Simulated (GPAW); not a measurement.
ZrB in GPAW: convergence with k mesh

Crystal: ZrB.

```
Zr B
1.0
     3.30629    0.00000    0.00000
     0.00000    3.35484    0.00000
     0.00000    0.00000    2.94334
Zr B
1 1
Direct
  0.00000 0.50000 0.14302
  0.50000 0.00000 0.76847
```

The cell was built by a generator and needn't be a form met in nature.

| Quantity | Value |
| --- | --- |
| Program | GPAW 26.7.0 |
| Task | convergence study |
| Functional | PBE |
| Potentials or basis | GPAW PAW data sets (gpaw-data 1.2.1) |
| Cutoff | 800 eV |
| Basis | pw |
| k mesh | 2 × 2 × 2 |
| Occupations | fermi-dirac, width 0.05 eV |
| Spin | no spin polarisation |

These are the settings of the first run; the series varies k mesh, with any setting tied to it.

Hardware: 1 thread of Arm Neoverse N1, on a shared host.

The values tried are 2 × 2 × 2, 3 × 3 × 3, 4 × 3 × 4, 4 × 4 × 5, 5 × 5 × 6, 6 × 6 × 7, 7 × 7 × 8, 9 × 9 × 10, 11 × 11 × 12, loosest first. From which on does the pressure stay within 0.1 GPa of the tightest run that finished?

From 6 × 6 × 7 on.

```csv
k mesh,"energy less the tightest run, at zero smearing (meV/atom)",pressure (GPa),largest force (eV/Å),SCF cycles,CPU time (s),peak memory (GiB)
2 × 2 × 2,-438.79,-17.81,0.190,10,9,0.15
3 × 3 × 3,-32.03,-17.34,0.357,10,9.2,0.15
4 × 3 × 4,28.51,-17.08,0.175,10,17,0.15
4 × 4 × 5,39.39,-16.32,0.025,10,26,0.16
5 × 5 × 6,10.62,-16.30,0.258,10,33,0.16
6 × 6 × 7,-3.85,-16.47,0.208,10,54,0.19
7 × 7 × 8,-2.75,-16.50,0.182,10,66,0.2
9 × 9 × 10,-5.31,-16.55,0.163,10,110,0.26
11 × 11 × 12,0.00,-16.52,0.189,10,190,0.34
```

Not settled before the last step: the energy (to 1 meV/atom), the largest force (to 0.005 eV/Å). Meshes of other sizes hit other points, so gaps and Fermi surfaces needn't settle smoothly. The tightest run that finished is the yardstick and may itself not be fully converged.

Caveat, for the tightest run too: so large a pressure means that the cell lies far from this level's equilibrium, or that cutoff or potentials fall short.
